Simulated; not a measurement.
## Two states of MnF₂

```
Mn F
1.0
     4.91747    0.03414    0.03850
     0.03414    4.90714   -0.00064
     0.02615   -0.00043    3.33644
Mn F
2 4
Direct
  0.00591 0.00047 0.98991
  0.49868 0.50932 0.51033
  0.30487 0.30898 0.01141
  0.18891 0.79262 0.48085
  0.70110 0.68020 0.99162
  0.80113 0.18981 0.51147
```

Single point with r2SCAN, with U_eff = 3.98 eV on Mn d, V = 0.24 eV between Mn d and F p within 2.462 Å (all-electron-ortho-atomic projectors). Cutoff 500 eV, PAW datasets, 4×4×5 (shifted by 0.5, 0, 0 steps) k mesh, fermi-dirac filling (width 0.1 eV).

State A: Mn1 up, Mn2 up (collinear spin). State B: Mn1 up, Mn2 down (collinear spin).

Task: Compare the two self-consistent states.

Result: State B is lower by 3.0 meV an atom at zero smearing.

| state | free energy (meV/atom) | largest moment in a small sphere (μB) | net moment (μB/cell) | gap on mesh (eV) | pressure (GPa) | largest force (eV/Å) |
| --- | --- | --- | --- | --- | --- | --- |
| A | 3.0 | 4.29 | 10.00 | 3.38 | -0.3 | 0.65 |
| B | 0.0 | 4.28 | 0.00 | 4.38 | -0.6 | 0.64 |

Origin: a strained cell with displaced atoms, so it need not be a known compound. Caveats: an odd or shifted mesh can miss the band edges, so this level's true gap may be smaller.

Of two timed runs behind this (inputs of 6 atoms), the shorter needed 40 s of wall time and the longer 73 s, on one thread (processor not recorded). The program was a development build.
